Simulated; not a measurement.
This is a single-point calculation with a plane-wave code on InSb (honeycomb monolayer); the level of theory is LC-ωPBE. The cell was relaxed beforehand with r2SCAN.

```yaml
crystal:
  lattice:
    - [4.6304323919, 0.0, 0.0]
    - [-2.3152161959, 4.0100720819, 0.0]
    - [0.0, 0.0, 24.6]
  atoms:
    - { symbol: In, position: [0.3333333333, 0.6666666667, 0.3187163736] }
    - { symbol: Sb, position: [0.6666666667, 0.3333333333, 0.3479502931] }
  periodic: [true, true, false]
kpoints:
  mp_grid: { grid: [6, 6, 1] }
hamiltonian:
  xc: lc_wpbe
scf:
  occupations: { method: fixed }
  n_extra_bands: 4
output:
  forces: true
  stress: true
  eigenvalues: true
```

In the abridged output below, numbers in square brackets stand for lines, or ends of lines, that were taken out.
```
scf.n_extra_bands = 4 over 14 filled bands (N_el = 28.0): the run solves 18 bands
Functional definition: LC-wPBE
  parameter omega = 0.4/bohr
  exchange = pbe_x_sr(omega) + exact_x_lr(omega)
  correlation = pbe_c
Crystal: 2 atoms, lattice volume = 456.782 Å³
Basis set: ecut = 420 eV, 8945 PW (Γ)
Symmetry: 6 space group operations
Space group: P3m1 (ITA 156)
k-points: 7 of 36 (time reversal used)
[warm-up without exact exchange]
SCF 1 stopped early in 5 iterations: F = -12081.808971 eV  dr2 = 3.12e-5
[exact exchange on]
Exchange kernel: α = 0.0000 at short range, 1.0000 at long range (ω = 0.7559 Å⁻¹), several ranges, Wigner–Seitz truncation, v(0) = 22191.0515 eV·Å³, q-mesh 6×6×1
SCF 2 stopped early in 8 iterations: F = -12077.821452 eV  dr2 = 5.72e-5
hybrid outer 1: dexx = +2.775e-1 eV, tail = 8.61e-4 eV
SCF 3 converged in 8 iterations: F = -12077.824383 eV  dr2 = 2.17e-10
hybrid outer 2: dexx = +6.682e-5 eV, tail = 2.65e-6 eV, Δε = 1.40e-2 eV, ΔF = 4.30e-2 eV/Å
SCF 4 converged in 4 iterations: F = -12077.824393 eV  dr2 = 2.65e-10
hybrid outer 3: dexx = +1.627e-7 eV, tail = 1.29e-8 eV, Δε = 6.08e-4 eV, ΔF = 3.53e-3 eV/Å
SCF 5 converged in 2 iterations: F = -12077.824393 eV  dr2 = 8.35e-11
hybrid outer 4: dexx = +4.100e-10 eV, tail = 2.21e-10 eV, Δε = 3.94e-5 eV, ΔF = 1.16e-4 eV/Å
Free energy (F): -12077.824393 eV
[1]
--- Forces (eV/Å), atoms counted from 1 ---
[2]
--- 2D stress c σ (N/m, compression-positive) ---
       -1.577140       0.000000       0.000000
        0.000000      -1.577140       0.000000
        0.000000       0.000000       0.000000
  P = ½ c Tr σ = -1.5771 N/m
--- Band table (eV; the first three rows and the last of 7) ---
[3]
```

The rows of the band table are 0: (0, 0, 0) = Γ, 1: (0, 1/6, 0), 2: (0, 1/3, 0), 6: (1/3, 1/3, 0) = K.

Question: What stood in the gaps? They hold the Fermi energy and the band table, the forces.

Answer:
```
[1]
Fermi energy:    -7.360179 eV
[2]
  atom   1  In      0.00000      0.00000      0.43208
  atom   2  Sb      0.00000      0.00000    -0.43196
[3]
  k-point 0: bands = […, -24.4525, -24.4525, -19.5555, -10.2641, -7.3602, -7.3602, -1.8632, -0.3775, 0.3151, 0.9606]
  k-point 1: bands = […, -24.4574, -24.4433, -19.2724, -10.5986, -8.8222, -7.8585, -0.5587, -0.1072, 0.5229, 1.2050]
  k-point 2: bands = […, -24.4676, -24.4236, -18.5142, -12.7468, -8.6521, -8.5362, -0.8544, 0.0325, 0.8945, 1.7702]
  k-point 6: bands = […, -24.4777, -24.4090, -17.6050, -14.0666, -10.6504, -7.4521, -1.3068, 1.8736, 2.7621, 2.8991]
```
The trailing digits, and the zero of the energies, depend on the potentials and thresholds.

The LC-ωPBE gap is direct at Γ: 5.50 eV. The gap is the least over the mesh and the extra points. With the atoms held, the mean in-plane stress is -1.6 N/m (compression positive). The stress of a hybrid is loosely converged here. The largest force is 0.43 eV/Å.

It took 56 s on 1 × NVIDIA H100 80GB HBM3 with 2 threads of AMD EPYC 7R13 Processor (Zen 3), with other jobs on the host, load about 1.2 per core; peak host memory 4.4 GiB.

(Calculated; spin-unpolarised; the phase may be known or hypothetical.)

Spin-orbit coupling is left out, which matters wherever the heavy atoms make up the band edges.
